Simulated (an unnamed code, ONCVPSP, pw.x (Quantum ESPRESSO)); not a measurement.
## Ru (Z = 44): does the ONCV potential hold in the solid?

- Element: ruthenium (Ru)
- Generator: ONCVPSP 4.0.1.1 (patched build)
- Type: optimised norm-conserving Vanderbilt (ONCV)
- Functional: PBEsol
- Relativity: scalar-relativistic
- Frozen core: [Ar] 3d10
- Valence charge: 16
- Reference configuration: 4s2 4p6 4d7 5s1
- Partial waves: 4s+5s: rc 1.55 bohr, ncon 4, nbas 8, qcut 6.1 1/bohr, 2 projectors; 4p: rc 1.60 bohr, ncon 4, nbas 8, qcut 7.1 1/bohr, 2 projectors, debl 2.9 Ha; 4d: rc 1.55 bohr, ncon 5, nbas 10, qcut 9.7 1/bohr, local
- Local potential: the d channel
- Core correction: none

Atomic tests: cutoffs needed: 26 Ha and 61 Ha (the cutoffs (Ha) at which the residual kinetic energy of the hardest occupied pseudo-wave falls to 1 and 0.1 mHa per electron); ghost test: no bound ghost flagged; GHOST(+) flagged for s at 259.8 eV; configuration tests: 1 of 4 tests not solved or not reliable.

Crystal test: bcc Ru in pw.x 7.5, no spin, 15³ k-points, Fermi–Dirac smearing 0.01 Ry, cutoffs 145/580 Ry. The reference is all-electron LAPW (unnamed code) with the same functional, mesh and smearing; V0 and B0 come from Birch–Murnaghan fits to the pressures at five volumes. Errors are pseudo minus all-electron; Δ is the rms difference of the E(V) curves that follow from these fits, minima aligned, over ±6 % about the mean V0. Mesh and smearing are coarse, so the numbers serve the comparison and aren't converged zero-temperature values; the lattice is a test structure that the element need not adopt.

```tsv
V (Å³/atom)	P all-electron (GPa)	P pseudo (GPa)
13.080	18.34	19.36
13.424	8.71	9.62
13.768	0.38	1.19
14.112	-6.82	-6.10
14.456	-13.03	-12.40
```

All-electron: a0 = 3.021 Å (V0 = 13.79 Å³/atom), B0 = 307.4 GPa.

Pseudopotential: mean pressure error (GPa): +0.82; a0 (Å): 3.024; a0 error (%): +0.09; B0 error (%): +0.0; Δ (meV/atom): 2.4. Atomic configuration tests: 1 of 4 tests not solved or not reliable.

**Question.** At the middle volume, how do free energy and pressure move when the wave cutoff is lowered (ecutrho kept at four times it)?

**Answer.**

```
cutoff (Ry)  shift of F (meV/atom)  shift of P (GPa)
         65                  +27.2             -1.44
         87                   +8.1             -0.02
        116                   +4.8             +0.09
```

The run at the middle volume (120 k-points, 8 iterations) took about 1.8 min on one core of a shared host (Neoverse-N1, 64 threads, 124 GiB, load 55).
